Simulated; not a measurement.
**IrP2 (CdI2 type): equation of state**

The task here is to estimate one member of a computed series from the others.

Computed with an electronic-structure code (DFT PBE, scalar-relativistic, plane waves, PAW, unless a step's input says otherwise).

3 further runs of the same task are left out: 2 that didn't finish, 1 set aside as unsound or not needed.

**The starting structure**

Symmetry: P-3m1, No. 164, trigonal system. The conventional cell has a = 3.314 Å, b = 3.314 Å, c = 4.746 Å, α = 90.00°, β = 90.00°, γ = 120.00°. Around Ir (site symmetry -3m) lie 6 P at 2.42 Å. P (site symmetry 3m) is surrounded by 3 Ir at 2.42 Å and 3 P at 2.61 Å.

As a file:

```
CELL_PARAMETERS angstrom
3.31402 0.00000 0.00000
-1.65701 2.87002 0.00000
0.00000 0.00000 4.74610
ATOMIC_POSITIONS crystal
Ir 0.00000 0.00000 0.00000
P 0.33333 0.66667 0.31280
P 0.66667 0.33333 0.68720
```

This cell comes from an earlier session at PBE: 15.047 Å³/atom at 0.01 GPa, on a 12×12×8 mesh.

Volume factors to run: 0.980, 1.020, 0.960, 1.040, 1.070, 1.100, 0.945.

Set-up of the first run:

input.yaml

```yaml
crystal:
  lattice:
    - [3.2917746805, 0.0, 0.0]
    - [-1.6458873402, 2.8507604968, 0.0]
    - [0.0, 0.0, 4.7142481837]
  atoms:
    - { symbol: Ir, position: [0.0, 0.0, 0.0] }
    - { symbol: P, position: [0.3333333333, 0.6666666667, 0.3127984508] }
    - { symbol: P, position: [0.6666666667, 0.3333333333, 0.6872015492] }
basis:
  ecutwfc: 420
  ecutrho_ratio: 4
kpoints:
  mp_grid: { grid: [12, 12, 8] }
hamiltonian:
  xc: pbe
scf:
  occupations: { method: gaussian, width: 0.05 }
output:
  forces: true
  stress: true
  eigenvalues: true
relax:
  f_tol: 0.01
  max_steps: 40
  cell: { stress_tol: 0.1, fix: [volume] }
```

The run is started by

```sh
$ dft run input.yaml --threads 2 --pin off --max-ram 2662MiB --backend cpu --events-out ev --progress --plain --runs-dir out
```

Steps of the session up to this table: Scaling the volume by 0.980; Volume × 1.020; Scaling the volume by 0.960; Scaling the volume by 1.040; Scaling the volume by 1.070; Volume × 1.100; Volume × 0.945.

One table of the session follows, with a row left open; its other results are not shown here.

It belongs to the step «The fit». 

```
volume (Å³/atom)  energy (meV/atom)  pressure (GPa)
          14.220              15.68            6.21
          14.445                  ?               ?
          14.746               1.75            2.10
          15.047               0.00            0.01
          15.348               1.51           -1.54
          15.649               5.80           -2.58
          16.101              15.00           -4.11
          16.552              28.73           -5.55
```

Estimate the missing values for volume (Å³/atom) = 14.445.

Worked estimate for «energy (meV/atom)». A straight line through the neighbours (14.220, 15.68) and (14.746, 1.75) gives 15.68 + (1.75 − 15.68) × (14.445 − 14.220) / (14.746 − 14.220) = 9.72; a parabola fitted to 3 rows on both sides gives 8.03.

**Answer.** energy (meV/atom): 8.22; pressure (GPa): 4.57. In «energy (meV/atom)» the line misses by +1.50 and the parabola by -0.19.

Wall-clock times with 3 atoms in the input, where recorded: PBE fixed-volume relaxation (7 runs), 12 to 20 s each; PBE single point, 22 s. They ran on 2 threads of Arm Neoverse V2. This isn't a like-for-like benchmark. The hosts were shared with other jobs. The program was a development build.
